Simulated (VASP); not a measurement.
Set up this calculation in VASP 6.6.1, as the native input.

| Item | Value |
| --- | --- |
| Task | relaxation of the atoms |
| Functional | PBE |
| Dispersion | D3(BJ) |
| Potentials or basis | VASP PAW PBE potentials, release 64 (Br) |
| Cutoff | 400 eV |
| k mesh | 1 × 1 × 1 |
| Occupations | gaussian, width 0.01 eV |
| Spin | no spin polarisation |
| Atoms held fixed (from 0) | [0] |
| Further INCAR settings | ALGO = Normal; EDIFF = 1e-06; ISYM = 0; IBRION = 2; EDIFFG = -0.03; NSW = 120 |

The structure of Br2 lies in POSCAR:

```
Br
1.0
   12.4722938544      0.0000000000      0.0000000000
    0.0000000000     12.9722938544      0.0000000000
    0.0000000000      0.0000000000     13.4722938544
Br
2
Selective dynamics
Direct
    0.5078502952      0.4603059264      0.5731981456  F F F
    0.4921497048      0.5474028105      0.4268018544  T T T
```

One way to write it, as run:

INCAR

```
SYSTEM = Br
PREC = Accurate
ENCUT = 400
EDIFF = 1E-6
ISMEAR = 0
SIGMA = 0.01
LREAL = .False.
LASPH = .True.
NELM = 100
ALGO = Normal
ISIF = 2
LWAVE = .False.
LCHARG = .False.
GGA = PE
IVDW = 12
IBRION = 2
NSW = 120
EDIFFG = -0.03
ISYM = 0
```

KPOINTS

```
Automatic mesh
0
Gamma
  1 1 1
  0 0 0
```

Potentials or basis: VASP PAW PBE potentials, release 64 (Br).

The run is started by

```console
$ cat potpaw_PBE.64/Br/POTCAR > POTCAR
$ mpirun -np 1 vasp_gam > vasp.out
```

It gave:

```json
{
  "Energy gained by relaxing": "2.3 meV/atom",
  "Ionic steps": "3",
  "Gap between the frontier levels": "2.21 eV",
  "Dispersion energy per atom": "-0.018 eV"
}
```

It took 110 s on 1 thread of Intel(R) Xeon(R) 6975P-C (Granite Rapids), with other jobs on the host, peak memory 1.2 GiB.
